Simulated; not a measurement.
The calculation used an electronic-structure code, DFT PBE, scalar-relativistic, plane waves, PAW. All cells share a 420 eV cutoff and Γ-centred k meshes spaced at most about 0.3 Å⁻¹ (about 0.25 or finer for metals, 2π included). No spin polarisation.

These are static total energies at zero pressure.

Task: Order these relaxed structures of Cd₃SnO by energy, lowest first, with the energy over the lowest of them.
A. Space group P6_3/mmc (No. 194), hexagonal, a = 6.252 Å, c = 6.018 Å. Cd is surrounded by 2 O at 2.41 Å, 2 Cd at 2.99 Å, 2 Sn at 3.13 Å, 2 Cd at 3.26 Å and 2 Sn at 3.47 Å; Sn has 6 Cd at 3.13 Å and 6 Cd at 3.47 Å; O has 6 Cd at 2.41 Å and 2 O at 3.01 Å.
B. Space group P3m1 (No. 156), trigonal, a = 3.310 Å, c = 10.960 Å. Around Cd on its first site lie 3 Cd at 3.08 Å, 3 Sn at 3.28 Å and 6 Cd at 3.31 Å; Cd on its second site is surrounded by 3 O at 2.42 Å, 1 Sn at 2.92 Å and 1 Cd at 2.96 Å; Sn is surrounded by 1 Cd at 2.92 Å, 3 Cd at 3.28 Å and 6 Sn at 3.31 Å; O has 6 Cd at 2.41–2.42 Å; 1 more site not described.

Result: B (0 meV/atom), A (21 meV/atom). Counting Cd or Sn atoms around O (for each partner element, those within 1.25 times its shortest distance or 1.15 times the sum of covalent radii, where it is the nearest in units of that sum or under 1.3): B has O 6; A has O 6. Both come from invented guesses. The lowest form computed isn't among them: it has space group P4mm (No. 99), 20.9 Å³/atom and lies 41 meV/atom below the best shown.

For metals, differences of a few meV/atom aren't resolved. Cells relaxed within their symmetry can be saddle points. Some candidate types were left out of the draw beforehand, so a known form may be missing.
